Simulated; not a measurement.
# ThOs$_{2}$: reading a single point

```
CELL_PARAMETERS angstrom
0.00000 3.94150 3.94150
3.94150 0.00000 3.94150
3.94150 3.94150 0.00000
ATOMIC_POSITIONS crystal
Os 0.62500 0.62500 0.62500
Os 0.12500 0.62500 0.62500
Os 0.62500 0.62500 0.12500
Os 0.62500 0.12500 0.62500
Th 0.00000 0.00000 0.00000
Th 0.25000 0.25000 0.25000
```

Level: PBE, no spin polarisation; 420 eV; 6×6×6 Γ-centred mesh; tetrahedron occupations; fixed geometry.

Task: Metal or insulator?

Result: It is a metal, with about 5.4 states/eV a cell as the mean within 0.25 eV of the Fermi level, mostly Os d (71 %) and Th d (16 %).

Task: What do density and ELF say about some of the short contacts?

Result: Os–Os at 2.79 Å: least valence density 0.40 e/Å³ and ELF 0.38 there. Os–Th at 3.27 Å: least valence density 0.22 e/Å³ and ELF 0.23 there. Th–Th at 3.41 Å: least valence density 0.13 e/Å³ and ELF 0.06 there. These are pseudo-fields; inside the PAW spheres they differ from the all-electron ones.

Task: Is the cell too large or too small?

Result: The pressure is -11.4 GPa (compression positive), so with the atoms held at these fractions the cell would first shrink.

Task: Are the atoms at rest?

Result: The forces vanish by the symmetry of the sites.

Task: Is it stable against the elements?

Result: -0.19 eV an atom against the elements' usual phases (free molecules for gases, crystals otherwise, with no correction for O₂ or N₂), so it is bound against them; other compounds may still compete. Relaxing would lower it.

Origin: a known structure type with other elements, at an estimated volume, so it need not be a known compound. Caveats: empty levels are not fully converged; forces and stress under tetrahedra may miss the slope of the energy.

It took 35 s on 1 thread of Arm Neoverse V2, with other jobs on the host, peak memory 0.52 GiB, starting from a saved density. The time holds forces, stress, Bader, DOS, bands, ELF.
